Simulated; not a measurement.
Mn (fcc type), DFT, r2SCAN, all-electron LAPW, scalar-relativistic, on 3 threads of Intel(R) Xeon(R) Platinum 8375C CPU @ 2.90GHz (Ice Lake) (shared host).

Command: `dft run input.yaml --threads 3 --pin off --max-ram 9216MiB --backend cpu --events-out ev --progress --plain --runs-dir out`

```yaml
crystal:
  lattice:
    - [0.0, 1.9766730216, -1.9766730216]
    - [-1.9766730216, 0.0, 1.9766730216]
    - [3.9533460433, 3.9533460433, 3.9533460433]
  atoms:
    - { symbol: Mn, position: [0.0, 0.0, 0.0], spin: 3.0 }
    - { symbol: Mn, position: [0.333333333, 0.666666667, 0.333333333], spin: 3.0 }
    - { symbol: Mn, position: [0.666666667, 0.333333333, 0.666666667], spin: 3.0 }
magnetization:
  spin_polarized: true
kpoints:
  mp_grid: { grid: [17, 17, 6] }
scf:
  occupations: { method: fermi_dirac, width: 0.05 }
hamiltonian:
  xc: r2scan
  pseudopotentials: { kind: all_electron, lapw: { basis_error: 0.001 } }
output:
  forces: true
  stress: true
  eigenvalues: true
```

**Question.** How large is the problem that the program sets up?

**Answer.** 180 irreducible k-points, 347 plane waves at Γ, 33 bands.

**Question.** About how long does it take, and how much memory?

**Answer.** 2 min of wall time for 13 SCF iterations, with a peak of 1.4 GiB. Times on shared machines scatter by tens of per cent.
